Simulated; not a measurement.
This run works on a generated trial structure, not on a known crystal.

Input and command of a plane-wave DFT calculation:

```yaml
crystal:
  lattice:
    - [3.2164808699, -0.0189258466, 0.0456200604]
    - [-0.0189258466, 3.2373969492, -0.0078475255]
    - [0.2141070277, -0.0368305159, 15.2642701328]
  atoms:
    - { symbol: Be, position: [-0.0341273392, -0.0942079237, -0.0138903545] }
    - { symbol: Be, position: [0.1118140698, -0.0344789902, 0.5007635192] }
    - { symbol: Be, position: [0.5392559666, 0.4184688666, 0.0043141314] }
    - { symbol: Be, position: [0.5205689678, 0.6091613954, 0.5096325475] }
    - { symbol: As, position: [0.0001814952, 0.4885853865, 0.1080374469] }
    - { symbol: As, position: [-0.0282137793, 0.5630326773, 0.6090560373] }
    - { symbol: As, position: [0.4756394189, 0.0544859937, 0.38763171] }
    - { symbol: As, position: [0.4148812001, -0.0050474057, 0.8944549622] }
basis:
  ecutwfc: 420
kpoints:
  mp_grid: { grid: [6, 6, 2] }
hamiltonian:
  xc: pbe
scf:
  occupations: { method: gaussian, width: 0.2 }
  lower_state_search: "off"
output:
  forces: true
  stress: true
  eigenvalues: true
relax:
  adjacent_minimum: "off"
  f_tol: 0.025
  max_steps: 60
  cell: { stress_tol: 0.25 }
```

```bash
dft run input.yaml --threads 1 --pin off --max-ram 2048MiB --backend cpu --events-out ev --progress --plain --runs-dir out
```

Processor: Arm Neoverse V1, 1 thread, on a host shared with other jobs.

Question: Estimate time, memory and problem size.

Answer: About 4.1 min, peak memory 0.48 GiB. It solves 42 bands at 40 k points (after reduction by symmetry) with about 3039 plane waves (on the last cell), in 51 SCF iterations over 8 ionic steps.
